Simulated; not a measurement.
**Equation of state of caesium, fcc**

All numbers below come from an electronic-structure code, DFT, BLYP, plane waves (420 eV) with PAW, scalar-relativistic. The PAW files were generated under PBE, with cores re-solved for the functional.

The cell is scaled uniformly from the relaxed one, with fractional coordinates and shape fixed. Energies are extrapolated to zero smearing, pressures are those at the given smearing. Magnetic state: spin not included.

```csv
V (Å³/atom),E − E₀ (meV/atom),P (GPa)
109.563,12.7,0.28
114.543,5.6,0.17
119.523,1.5,0.09
124.503,0.0,0.01
129.484,0.6,-0.04
134.464,2.9,-0.09
139.444,6.5,-0.13
```

(1) Fit a third-order Birch-Murnaghan equation.

Answers

(1) V₀ = 125.49 Å³/atom, B₀ = 1.6 GPa, B₀′ = 4.0.

Timing: 7 timed runs behind this (BLYP equation of state) took 0.82 to 1.4 s of wall time each (median 0.96 s), on 2 threads (processor not recorded). The program was a development build.
